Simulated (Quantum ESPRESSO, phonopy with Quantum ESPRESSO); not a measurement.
# SiC (P6_3mc): a volume series of phonon spectra, part 9 of 10

Which modes of SiC drive its thermal expansion?

Quantum ESPRESSO 7.5; DFT PBE, scalar-relativistic, plane waves, GBRV ultrasoft pseudopotentials.

So far. Step 29 (Relaxing at fixed volume, V/V0 1.045): After the last step pw.x solved the final cell once more on a basis chosen for it, which moves the energy without moving the atoms. Step 30 (Ground state at this cell, V/V0 1.045): The run ends at a pressure of -8.61 GPa.

## Step 31: Born charges and dielectric tensor

In a polar crystal the Born charges and ε∞ give the long-range dipole term that a finite supercell misses. They are those of this k-mesh and were not tested on a denser one; where the gap is small they converge slowly, and the LO modes with them.

File ph.in:

```
phonons
&INPUTPH
  prefix = 'x'
  outdir = './tmp'
  fildyn = 'x.dyn'
  tr2_ph = 1.0d-18
  epsil  = .true.
/
0.000000000 0.000000000 0.000000000
```

File scf.in:

```
&CONTROL
  calculation = 'scf'
  prefix      = 'x'
  outdir      = './tmp'
  pseudo_dir  = './pseudo'
  tprnfor     = .true.
  tstress     = .true.
/
&SYSTEM
  ibrav       = 0
  nat         = 4
  ntyp        = 2
  ecutwfc     = 45.0
  ecutrho     = 270.0
  occupations = 'fixed'
  nbnd        = 10
/
&ELECTRONS
  conv_thr         = 1.0d-12
  mixing_beta      = 0.7
  electron_maxstep = 100
/
ATOMIC_SPECIES
 Si     28.0850  Si.upf
 C      12.0110  C.upf
CELL_PARAMETERS angstrom
     3.136095218    0.000000000    0.000000000
    -1.568047609    2.715938127    0.000000000
     0.000000000    0.000000000    5.148614550
ATOMIC_POSITIONS crystal
 Si     0.333333333   0.666666667   0.004548247
 Si     0.666666667   0.333333333   0.504548247
 C      0.333333333   0.666666667   0.380451753
 C      0.666666667   0.333333333   0.880451753
K_POINTS automatic
 12 12 6 0 0 0
```

Launch:

```
> OMP_NUM_THREADS=1 mpirun -n 8 ph.x -nk 8 -in ph.in > ph.out
```

The log of the run:

```text
[banner, memory and clock lines left out]
Program PHONON v.7.5

     ./tmp/x.save/

     IMPORTANT: XC functional enforced from input :
     Exchange-correlation= PBE
                           (   1   4   3   4   0   0   0)
     Any further DFT definition will be discarded
     Please, verify this is what you really want

     G-vector sticks info

     Reading collected, re-writing distributed wavefunctions in ./tmp/

     Number and degeneracy of irreps per q-point
       N         xq(1)         xq(2)         xq(3)   N irreps
[...]
**************************************************************************

     Mode symmetry, C_6v (6mm)  point group:

     freq (   1-   2) =         -3.7  [cm-1]   --> E_1             I+R
     freq (   3-   3) =         -2.8  [cm-1]   --> A_1             I+R
     freq (   4-   5) =        257.7  [cm-1]   --> E_2             R
     freq (   6-   6) =        559.5  [cm-1]   --> B_1
     freq (   7-   8) =        701.5  [cm-1]   --> E_2             R
     freq (   9-   9) =        714.0  [cm-1]   --> A_1             I+R
     freq (  10-  11) =        742.0  [cm-1]   --> E_1             I+R
     freq (  12-  12) =        776.9  [cm-1]   --> B_1
```

Run time: 98 s. Hardware: 8 MPI ranks of Arm Neoverse V2, shared host.

ε∞:

```
7.07 0.00 0.00
0.00 7.07 0.00
0.00 0.00 7.43
```

The Born charges sum to zero within 0.0034 e; the rest is removed before use. Acoustic frequencies in this log differ from zero by the error of the sum rule, which ph.x does not impose.

## Step 32: Forces on a displaced cell

One atom (for the harmonic constants) or a pair of atoms (for the cubic ones) is moved by a few hundredths of an ångström; the forces on all atoms give a column of force constants. The threshold is tight because the forces are small.

System of this step: SiC. The cell holds 32 atoms: 16 Si and 16 C. Its edges and angles: a = 6.272 Å, b = 6.272 Å, c = 10.297 Å, α = 90.0°, β = 90.0°, γ = 120.0°. It derives from SiC, repeated 2×2×2.

File disp-00001.in:

```
&CONTROL
  calculation = 'scf'
  prefix      = 'x'
  outdir      = './tmp'
  pseudo_dir  = './pseudo'
  tprnfor     = .true.
  disk_io     = 'none'
/
&SYSTEM
  ibrav       = 0
  nat         = 32
  ntyp        = 2
  ecutwfc     = 45.0
  ecutrho     = 270.0
  occupations = 'fixed'
  nbnd        = 66
/
&ELECTRONS
  conv_thr         = 1.0d-11
  mixing_beta      = 0.7
  electron_maxstep = 100
/
ATOMIC_SPECIES
 Si     28.0850  Si.upf
 C      12.0110  C.upf
CELL_PARAMETERS angstrom
     6.272190435    0.000000000    0.000000000
    -3.136095218    5.431876254    0.000000000
     0.000000000    0.000000000   10.297229100
ATOMIC_POSITIONS crystal
 Si     0.168325442   0.333333333   0.003932899
 Si     0.666666667   0.333333333   0.002274124
 Si     0.166666667   0.833333333   0.002274124
 Si     0.666666667   0.833333333   0.002274124
 Si     0.166666667   0.333333333   0.502274124
 Si     0.666666667   0.333333333   0.502274124
 Si     0.166666667   0.833333333   0.502274124
 Si     0.666666667   0.833333333   0.502274124
 Si     0.333333333   0.166666667   0.252274124
 Si     0.833333333   0.166666667   0.252274124
 Si     0.333333333   0.666666667   0.252274124
 Si     0.833333333   0.666666667   0.252274124
 Si     0.333333333   0.166666667   0.752274124
 Si     0.833333333   0.166666667   0.752274124
 Si     0.333333333   0.666666667   0.752274124
 Si     0.833333333   0.666666667   0.752274124
 C      0.166666667   0.333333333   0.190225876
 C      0.666666667   0.333333333   0.190225876
 C      0.166666667   0.833333333   0.190225876
 C      0.666666667   0.833333333   0.190225876
 C      0.166666667   0.333333333   0.690225876
 C      0.666666667   0.333333333   0.690225876
 C      0.166666667   0.833333333   0.690225876
 C      0.666666667   0.833333333   0.690225876
 C      0.333333333   0.166666667   0.440225876
 C      0.833333333   0.166666667   0.440225876
 C      0.333333333   0.666666667   0.440225876
 C      0.833333333   0.666666667   0.440225876
 C      0.333333333   0.166666667   0.940225876
 C      0.833333333   0.166666667   0.940225876
 C      0.333333333   0.666666667   0.940225876
 C      0.833333333   0.666666667   0.940225876
K_POINTS automatic
 4 4 2 0 0 0
```

Launch:

```
> OMP_NUM_THREADS=1 mpirun -n 2 pw.x -nk 2 -in disp-00001.in > disp-00001.out
```

The log of the run:

```text
[banner, memory and clock lines left out]
Program PWSCF v.7.5

     G-vector sticks info

     bravais-lattice index     =            0
     lattice parameter (alat)  =      11.8527  a.u.
     unit-cell volume          =    2367.4787 (a.u.)^3
     number of atoms/cell      =           32
     number of atomic types    =            2
     number of electrons       =       128.00
     number of Kohn-Sham states=           66
     kinetic-energy cutoff     =      45.0000  Ry
[...]
atom    1 type  1   force =    -0.00908046    0.00008687   -0.01499378
     atom    2 type  1   force =     0.00200634   -0.00070423   -0.00108347
     atom    3 type  1   force =     0.00067726   -0.00076719   -0.00071219
[...]
atom   31 type  2   force =     0.00094650   -0.00143947    0.00246753
     atom   32 type  2   force =    -0.00009708    0.00000079    0.00031808

     Total force =     0.020118     Total SCF correction =     0.000005
     Message from routine punch:
     Nothing written, as per user request (disk_io='none')
[key lines of the parts left out:]
!    total energy              =    -337.84184737 Ry
convergence has been achieved in  17 iterations
```

It took 8.9 min on 2 MPI ranks.

## Step 33: Lattice dynamics at this volume, V/V0 1.045

This step: DFT PBE, scalar-relativistic, plane waves, GBRV ultrasoft pseudopotentials (phonopy with Quantum ESPRESSO 4.10.0 / 7.5).

The job ended after 9 min (8 threads).

Phonopy, LO-TO term from ph.x's tensors. The phonon branches at the labelled points (cm⁻¹):

| point | branch 1 | branch 2 | branch 3 | branch 4 | branch 9 | branch 10 | branch 11 | branch 12 |
| --- | --- | --- | --- | --- | --- | --- | --- | --- |
| Γ | -1 | 0 | 1 | 257 | 714 | 742 | 777 | 902 |
| halfway | 176 | 204 | 314 | 322 | 717 | 729 | 764 | 866 |
| M | 258 | 331 | 356 | 419 | 713 | 723 | 782 | 794 |
| halfway | 323 | 344 | 392 | 419 | 726 | 729 | 772 | 779 |
| K | 375 | 375 | 407 | 462 | 743 | 748 | 755 | 755 |
| halfway | 225 | 233 | 343 | 353 | 713 | 732 | 763 | 851 |
| Γ | -2 | 0 | 2 | 257 | 714 | 742 | 777 | 902 |
| halfway | 107 | 107 | 198 | 242 | 736 | 736 | 804 | 882 |
| A | 192 | 192 | 192 | 192 | 721 | 721 | 849 | 849 |
| halfway | 261 | 261 | 300 | 300 | 719 | 719 | 821 | 821 |
| L | 317 | 317 | 318 | 318 | 725 | 725 | 770 | 770 |
| halfway | 294 | 294 | 391 | 391 | 720 | 720 | 758 | 758 |
| H | 288 | 288 | 456 | 456 | 731 | 731 | 736 | 736 |
| halfway | 290 | 290 | 308 | 308 | 719 | 719 | 810 | 810 |
| A | 192 | 192 | 192 | 192 | 721 | 721 | 849 | 849 |
| jump to L | 317 | 317 | 318 | 318 | 725 | 725 | 770 | 770 |
| halfway | 279 | 316 | 347 | 367 | 709 | 725 | 775 | 786 |
| M | 258 | 331 | 356 | 419 | 713 | 723 | 782 | 794 |
| jump to H | 288 | 288 | 456 | 456 | 731 | 731 | 736 | 736 |
| halfway | 324 | 324 | 426 | 465 | 739 | 743 | 746 | 746 |
| K | 375 | 375 | 407 | 462 | 743 | 748 | 755 | 755 |

No mode is imaginary beyond numerical noise along the path. The highest zone-centre mode (no LO–TO term) moved by -4.9 % for a volume change of +4.5 %.

The time given is that of the 4 pw.x runs on displaced cells behind this step.

## Step 34: A cell at another volume, V/V0 1.06

Each volume of the series is relaxed in shape and positions, since modes respond to internal strain as well.

This step: DFT PBE, scalar-relativistic, plane waves, GBRV ultrasoft pseudopotentials (Quantum ESPRESSO 7.5).

System of this step: SiC. Symmetry: P6_3mc, No. 186, hexagonal system. The conventional cell has a = 3.151 Å, b = 3.151 Å, c = 5.172 Å, α = 90.00°, β = 90.00°, γ = 120.00°. Si has 4 C at 1.93 to 1.94 Å nearest. Nearest to C lie 4 Si at 1.93 to 1.94 Å. Farther neighbours are not listed.

File relax.in:

```
&CONTROL
  calculation   = 'vc-relax'
  prefix        = 'x'
  outdir        = './tmp'
  pseudo_dir    = './pseudo'
  tprnfor       = .true.
  tstress       = .true.
  forc_conv_thr = 2.0d-05
  etot_conv_thr = 1.0d-07
  nstep         = 40
/
&SYSTEM
  ibrav       = 0
  nat         = 4
  ntyp        = 2
  ecutwfc     = 45.0
  ecutrho     = 270.0
  occupations = 'fixed'
  nbnd        = 10
/
&ELECTRONS
  conv_thr         = 1.0d-11
  mixing_beta      = 0.7
  electron_maxstep = 100
/
&IONS
/
&CELL
  press_conv_thr = 0.1
  cell_dofree    = 'shape'
/
ATOMIC_SPECIES
 Si     28.0850  Si.upf
 C      12.0110  C.upf
CELL_PARAMETERS angstrom
     3.151418151    0.000000000    0.000000000
    -1.575709075    2.729208177    0.000000000
     0.000000000    0.000000000    5.171855362
ATOMIC_POSITIONS crystal
 Si     0.333333333   0.666666667   0.004583523
 Si     0.666666667   0.333333333   0.504583523
 C      0.333333333   0.666666667   0.380416477
 C      0.666666667   0.333333333   0.880416477
K_POINTS automatic
 12 12 6 0 0 0
```

Launch:

```
> OMP_NUM_THREADS=1 mpirun -n 8 pw.x -nk 8 -in relax.in > relax.out
```

The log of the run:

```text
[banner, memory and clock lines left out]
Program PWSCF v.7.5

     Message from routine setup:
     using ibrav=0 with symmetry is DISCOURAGED, use correct ibrav instead

     G-vector sticks info

     bravais-lattice index     =            0
     lattice parameter (alat)  =       5.9553  a.u.
     unit-cell volume          =     300.1827 (a.u.)^3
     number of atoms/cell      =            4
     number of atomic types    =            2
     number of electrons       =        16.00
[...]
atom    4 type  2   force =     0.00000000   -0.00000000    0.00000389

     Total force =     0.000008     Total SCF correction =     0.000000

     Computing stress (Cartesian axis) and pressure

          total   stress  (Ry/bohr**3)                   (kbar)     P=     -110.76
[...]
0.00000000  -0.00075291   0.00000000            0.00     -110.76        0.00
  -0.00000000  -0.00000000  -0.00075297           -0.00       -0.00     -110.77

     XML data file, charge density, pseudopotentials, collected wavefunctions
[key lines of the parts left out:]
!    total energy              =     -42.22749965 Ry
convergence has been achieved in  16 iterations
```

Run time: 13 s. Hardware: 8 MPI ranks.

After the last step pw.x solved the final cell once more on a basis chosen for it, which moves the energy without moving the atoms.

## Step 35: Ground state at this cell, V/V0 1.06

A tight ground state at this cell gives the energy of this member; its pressure is the stress at this cutoff, which can carry an offset from the finite basis.

File scf.in:

```
&CONTROL
  calculation = 'scf'
  prefix      = 'x'
  outdir      = './tmp'
  pseudo_dir  = './pseudo'
  tprnfor     = .true.
  tstress     = .true.
/
&SYSTEM
  ibrav       = 0
  nat         = 4
  ntyp        = 2
  ecutwfc     = 45.0
  ecutrho     = 270.0
  occupations = 'fixed'
  nbnd        = 10
/
&ELECTRONS
  conv_thr         = 1.0d-12
  mixing_beta      = 0.7
  electron_maxstep = 100
/
ATOMIC_SPECIES
 Si     28.0850  Si.upf
 C      12.0110  C.upf
CELL_PARAMETERS angstrom
     3.150896019    0.000000000    0.000000000
    -1.575448009    2.728755997    0.000000000
     0.000000000    0.000000000    5.173569552
ATOMIC_POSITIONS crystal
 Si     0.333333333   0.666666667   0.004534589
 Si     0.666666667   0.333333333   0.504534589
 C      0.333333333   0.666666667   0.380465411
 C      0.666666667   0.333333333   0.880465411
K_POINTS automatic
 12 12 6 0 0 0
```

Launch:

```
> OMP_NUM_THREADS=1 mpirun -n 8 pw.x -nk 8 -in scf.in > scf.out
```

The log of the run:

```text
[banner, memory and clock lines left out]
Program PWSCF v.7.5

     Message from routine setup:
     using ibrav=0 with symmetry is DISCOURAGED, use correct ibrav instead

     G-vector sticks info

     bravais-lattice index     =            0
     lattice parameter (alat)  =       5.9543  a.u.
     unit-cell volume          =     300.1827 (a.u.)^3
     number of atoms/cell      =            4
     number of atomic types    =            2
     number of electrons       =        16.00
[...]
atom    4 type  2   force =     0.00000000   -0.00000000    0.00000390

     Total force =     0.000008     Total SCF correction =     0.000000

     Computing stress (Cartesian axis) and pressure

          total   stress  (Ry/bohr**3)                   (kbar)     P=     -110.76
  -0.00075292   0.00000000  -0.00000000         -110.76        0.00       -0.00
   0.00000000  -0.00075292  -0.00000000            0.00     -110.76       -0.00
   0.00000000   0.00000000  -0.00075297            0.00        0.00     -110.77

     XML data file, charge density, pseudopotentials, collected wavefunctions
[key lines of the parts left out:]
!    total energy              =     -42.22749965 Ry
convergence has been achieved in  16 iterations
```

The job ended after 5.3 s (8 MPI ranks; 42 s of CPU time).

The run ends at a pressure of -11.08 GPa.

## Step 36: Born charges and dielectric tensor

In a polar crystal the Born charges and ε∞ give the long-range dipole term that a finite supercell misses. They are those of this k-mesh and were not tested on a denser one; where the gap is small they converge slowly, and the LO modes with them.

ph.in is that of step 31.

scf.in is that of step 35.

Launch:

```
> OMP_NUM_THREADS=1 mpirun -n 8 ph.x -nk 8 -in ph.in > ph.out
```

The log of the run:

```text
[banner, memory and clock lines left out]
Program PHONON v.7.5

     ./tmp/x.save/

     IMPORTANT: XC functional enforced from input :
     Exchange-correlation= PBE
                           (   1   4   3   4   0   0   0)
     Any further DFT definition will be discarded
     Please, verify this is what you really want

     G-vector sticks info

     Reading collected, re-writing distributed wavefunctions in ./tmp/

     Number and degeneracy of irreps per q-point
       N         xq(1)         xq(2)         xq(3)   N irreps
[...]
**************************************************************************

     Mode symmetry, C_6v (6mm)  point group:

     freq (   1-   2) =         -3.2  [cm-1]   --> E_1             I+R
     freq (   3-   3) =         -1.7  [cm-1]   --> A_1             I+R
     freq (   4-   5) =        257.7  [cm-1]   --> E_2             R
     freq (   6-   6) =        550.8  [cm-1]   --> B_1
     freq (   7-   8) =        688.0  [cm-1]   --> E_2             R
     freq (   9-   9) =        702.4  [cm-1]   --> A_1             I+R
     freq (  10-  11) =        730.2  [cm-1]   --> E_1             I+R
     freq (  12-  12) =        764.6  [cm-1]   --> B_1
```

Wall time 1.7 min (8 MPI ranks).

The Born charges sum to zero within 0.0034 e; the rest is removed before use. Acoustic frequencies in this log differ from zero by the error of the sum rule, which ph.x does not impose.

## Step 37: A displaced supercell

One atom (for the harmonic constants) or a pair of atoms (for the cubic ones) is moved by a few hundredths of an ångström; the forces on all atoms give a column of force constants. The threshold is tight because the forces are small.

System of this step: SiC. The cell holds 32 atoms: 16 Si and 16 C. Cell: a = 6.302 Å, b = 6.302 Å, c = 10.347 Å, α = 90.0°, β = 90.0°, γ = 120.0°. It derives from SiC, repeated 2×2×2.

File disp-00001.in:

```
&CONTROL
  calculation = 'scf'
  prefix      = 'x'
  outdir      = './tmp'
  pseudo_dir  = './pseudo'
  tprnfor     = .true.
  disk_io     = 'none'
/
&SYSTEM
  ibrav       = 0
  nat         = 32
  ntyp        = 2
  ecutwfc     = 45.0
  ecutrho     = 270.0
  occupations = 'fixed'
  nbnd        = 66
/
&ELECTRONS
  conv_thr         = 1.0d-11
  mixing_beta      = 0.7
  electron_maxstep = 100
/
ATOMIC_SPECIES
 Si     28.0850  Si.upf
 C      12.0110  C.upf
CELL_PARAMETERS angstrom
     6.301792038    0.000000000    0.000000000
    -3.150896018    5.457511994    0.000000000
     0.000000000    0.000000000   10.347139104
ATOMIC_POSITIONS crystal
 Si     0.168317498   0.333333333   0.003918126
 Si     0.666666667   0.333333333   0.002267294
 Si     0.166666667   0.833333333   0.002267294
 Si     0.666666667   0.833333333   0.002267294
 Si     0.166666667   0.333333333   0.502267294
 Si     0.666666667   0.333333333   0.502267294
 Si     0.166666667   0.833333333   0.502267294
 Si     0.666666667   0.833333333   0.502267294
 Si     0.333333333   0.166666667   0.252267294
 Si     0.833333333   0.166666667   0.252267294
 Si     0.333333333   0.666666667   0.252267294
 Si     0.833333333   0.666666667   0.252267294
 Si     0.333333333   0.166666667   0.752267294
 Si     0.833333333   0.166666667   0.752267294
 Si     0.333333333   0.666666667   0.752267294
 Si     0.833333333   0.666666667   0.752267294
 C      0.166666667   0.333333333   0.190232706
 C      0.666666667   0.333333333   0.190232706
 C      0.166666667   0.833333333   0.190232706
 C      0.666666667   0.833333333   0.190232706
 C      0.166666667   0.333333333   0.690232706
 C      0.666666667   0.333333333   0.690232706
 C      0.166666667   0.833333333   0.690232706
 C      0.666666667   0.833333333   0.690232706
 C      0.333333333   0.166666667   0.440232706
 C      0.833333333   0.166666667   0.440232706
 C      0.333333333   0.666666667   0.440232706
 C      0.833333333   0.666666667   0.440232706
 C      0.333333333   0.166666667   0.940232706
 C      0.833333333   0.166666667   0.940232706
 C      0.333333333   0.666666667   0.940232706
 C      0.833333333   0.666666667   0.940232706
K_POINTS automatic
 4 4 2 0 0 0
```

Launch:

```
> OMP_NUM_THREADS=1 mpirun -n 2 pw.x -nk 2 -in disp-00001.in > disp-00001.out
```

The log of the run:

```text
[banner, memory and clock lines left out]
Program PWSCF v.7.5

     G-vector sticks info

     bravais-lattice index     =            0
     lattice parameter (alat)  =      11.9087  a.u.
     unit-cell volume          =    2401.4616 (a.u.)^3
     number of atoms/cell      =           32
     number of atomic types    =            2
     number of electrons       =       128.00
     number of Kohn-Sham states=           66
     kinetic-energy cutoff     =      45.0000  Ry
[...]
atom    1 type  1   force =    -0.00881160    0.00008293   -0.01453867
     atom    2 type  1   force =     0.00196541   -0.00070140   -0.00106143
     atom    3 type  1   force =     0.00066953   -0.00074806   -0.00069165
[...]
atom   31 type  2   force =     0.00095658   -0.00133702    0.00243635
     atom   32 type  2   force =    -0.00009680    0.00000077    0.00031246

     Total force =     0.019481     Total SCF correction =     0.000005
     Message from routine punch:
     Nothing written, as per user request (disk_io='none')
[key lines of the parts left out:]
!    total energy              =    -337.81930217 Ry
convergence has been achieved in  17 iterations
```

Run time: 9.4 min. Hardware: 2 MPI ranks.

## Step 38: Phonons, V/V0 1.06

This step: DFT PBE, scalar-relativistic, plane waves, GBRV ultrasoft pseudopotentials (phonopy with Quantum ESPRESSO 4.10.0 / 7.5).

It took 9.7 min on 8 threads.

Phonopy, LO-TO term from ph.x's tensors. The phonon branches at the labelled points (cm⁻¹):

| point | branch 1 | branch 2 | branch 3 | branch 4 | branch 9 | branch 10 | branch 11 | branch 12 |
| --- | --- | --- | --- | --- | --- | --- | --- | --- |
| Γ | -1 | 0 | 1 | 257 | 703 | 730 | 765 | 888 |
| halfway | 175 | 203 | 313 | 318 | 704 | 716 | 750 | 853 |
| M | 258 | 329 | 355 | 415 | 699 | 710 | 768 | 781 |
| halfway | 321 | 342 | 389 | 415 | 712 | 715 | 758 | 765 |
| K | 372 | 373 | 405 | 458 | 728 | 733 | 742 | 742 |
| halfway | 224 | 231 | 340 | 350 | 700 | 719 | 749 | 838 |
| Γ | -2 | 0 | 2 | 257 | 703 | 730 | 765 | 888 |
| halfway | 107 | 107 | 195 | 242 | 724 | 724 | 792 | 868 |
| A | 192 | 192 | 192 | 192 | 708 | 708 | 836 | 836 |
| halfway | 260 | 260 | 298 | 298 | 706 | 706 | 808 | 808 |
| L | 316 | 316 | 317 | 317 | 712 | 712 | 757 | 757 |
| halfway | 293 | 293 | 389 | 389 | 706 | 706 | 745 | 745 |
| H | 287 | 287 | 453 | 453 | 718 | 718 | 721 | 721 |
| halfway | 288 | 288 | 306 | 306 | 706 | 706 | 797 | 797 |
| A | 192 | 192 | 192 | 192 | 708 | 708 | 836 | 836 |
| jump to L | 316 | 316 | 317 | 317 | 712 | 712 | 757 | 757 |
| halfway | 278 | 315 | 346 | 364 | 696 | 712 | 761 | 773 |
| M | 258 | 329 | 355 | 415 | 699 | 710 | 768 | 781 |
| jump to H | 287 | 287 | 453 | 453 | 718 | 718 | 721 | 722 |
| halfway | 323 | 323 | 424 | 461 | 724 | 728 | 733 | 733 |
| K | 373 | 373 | 405 | 458 | 728 | 733 | 742 | 742 |

No mode is imaginary beyond numerical noise along the path. The highest zone-centre mode (no LO–TO term) moved by -6.4 % for a volume change of +6.0 %.

The time given is that of the 4 pw.x runs on displaced cells behind this step.

[end of part 9 of 10]

[Logs are printed without paths, hosts, clocks, repeated set-up lines and the standing remarks that a program may print on its own settings, such as how far it seeks lower states.]

[Hosts, paths, dates, database ids (printed as entryN), source tags and the programs' standing remarks are cut or masked in the printed files.]

[A step with changed settings may run another functional than the one named; its input shows which.]

[Of the runs on displaced cells, only some may be shown.]
